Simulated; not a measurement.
# ScAlN2: the band gap up the ladder of functionals

An exercise on one series of results from a longer session: the logs are not shown, and one member is left open.

Code: an electronic-structure code. PAW datasets, plane waves. Simulation only: spin-unpolarised, and no claim that this is the phase found in nature.

## The structure to begin with

The cell was relaxed beforehand with r2SCAN.

The symmetry is P3m1 (No. 156, trigonal); conventional cell a = 3.304 Å, c = 10.442 Å, 12.34 Å³ an atom. Al has 4 N at 1.89–1.98 Å; Sc has 4 N at 2.02–2.13 Å; Al has 4 N at 1.88–1.97 Å; Sc has 4 N at 2.04–2.15 Å; N has 4 Al at 1.89–1.97 Å.

Structure file:

```cif
data_structure
_symmetry_space_group_name_H-M 'P3m1'
_symmetry_Int_Tables_number 156
_cell_length_a 3.3038
_cell_length_b 3.3038
_cell_length_c 10.4416
_cell_angle_alpha 90.000
_cell_angle_beta 90.000
_cell_angle_gamma 120.000
_cell_volume 98.70
loop_
_atom_site_label
_atom_site_type_symbol
_atom_site_symmetry_multiplicity
_atom_site_Wyckoff_symbol
_atom_site_fract_x
_atom_site_fract_y
_atom_site_fract_z
_atom_site_occupancy
Al1 Al 1 b 0.33333 0.66667 0.01130 1
Sc1 Sc 1 b 0.33333 0.66667 0.48321 1
Al2 Al 1 c 0.66667 0.33333 0.23923 1
Sc2 Sc 1 c 0.66667 0.33333 0.75566 1
N1 N 1 b 0.33333 0.66667 0.19254 1
N2 N 1 b 0.33333 0.66667 0.68722 1
N3 N 1 c 0.66667 0.33333 0.41906 1
N4 N 1 c 0.66667 0.33333 0.96178 1
```

The first run:

input.yaml

```yaml
crystal:
  lattice:
    - [3.3038165594, 0.0, 0.0]
    - [-1.6519082797, 2.8611890699, 0.0]
    - [0.0, 0.0, 10.4416440093]
  atoms:
    - { symbol: Al, position: [0.3333333333, 0.6666666667, 0.0113015849] }
    - { symbol: Sc, position: [0.3333333333, 0.6666666667, 0.4832142953] }
    - { symbol: Al, position: [0.6666666667, 0.3333333333, 0.2392280915] }
    - { symbol: Sc, position: [0.6666666667, 0.3333333333, 0.7556622015] }
    - { symbol: "N", position: [0.3333333333, 0.6666666667, 0.1925396466] }
    - { symbol: "N", position: [0.3333333333, 0.6666666667, 0.6872180832] }
    - { symbol: "N", position: [0.6666666667, 0.3333333333, 0.4190571718] }
    - { symbol: "N", position: [0.6666666667, 0.3333333333, 0.9617789251] }
kpoints:
  mp_grid: { grid: [12, 12, 4] }
  band_path:
    path:
      - [[0.0, 0.0, 0.0], [0.5, -8.081521131502e-18, -3.635574419326e-18], [0.3333333333333, 0.3333333333333, -2.908459535455e-18], [0.0, 0.0, 0.0], [-8.189144434897e-36, 5.864821208862e-36, 0.5], [0.5, -8.026924252012e-18, 0.5], [0.3333333333333, 0.3333333333333, 0.5], [-8.189144434897e-36, 5.864821208862e-36, 0.5]]
      - [[0.5, -8.026924252012e-18, 0.5], [0.5, -8.081521131502e-18, -3.635574419326e-18]]
      - [[0.3333333333333, 0.3333333333333, 0.5], [0.3333333333333, 0.3333333333333, -2.908459535455e-18]]
    npoints: 10
hamiltonian:
  xc: pbe
scf:
  occupations: { method: fermi_dirac, width: 0.02 }
  n_extra_bands: 6
output:
  forces: true
  stress: true
  eigenvalues: true
```

Command:

```bash
$ dft run input.yaml --threads 4 --pin off --max-ram 6451MiB --backend cpu --events-out ev --progress --plain --runs-dir out
```

Steps of the session up to this table: Band structure with PBE; Single point with r2SCAN; HSE06; PBE0 at the same geometry.

One of the session's tables, all rows but one given; the rest of the session is left out.

| level | gap (eV) |
| --- | --- |
| PBE | 3.12 |
| r2SCAN | 3.50 |
| HSE06 | 4.39 |
| PBE0 | ? |

Estimate the missing values for PBE0.

The run gave: gap (eV): 5.12. In the column «gap (eV)» it is the highest.

Meshes: PBE 12×12×4, r2SCAN 12×12×4, HSE06 6×6×2, PBE0 6×6×2

Against HSE06, PBE is short by 1.27 eV, at 71 % of it, and r2SCAN 80 %. PBE0 lies 0.73 eV above HSE06, which differs from it by screening the long-range exchange.

Caveats from the session: Warnings in the runs' records: stress exchange threshold loose, stress scf threshold loose.

Wall time of the runs with 8 atoms in the input: PBE band structure, 7.8 s; r2SCAN single point, 14 s; HSE06 single point, 63 s; PBE0 single point, 69 s. They ran on 4 threads of Arm Neoverse V2. The times give a sense of scale, and aren't a controlled comparison. The hosts were shared, so the times are rough. The program was a development build.
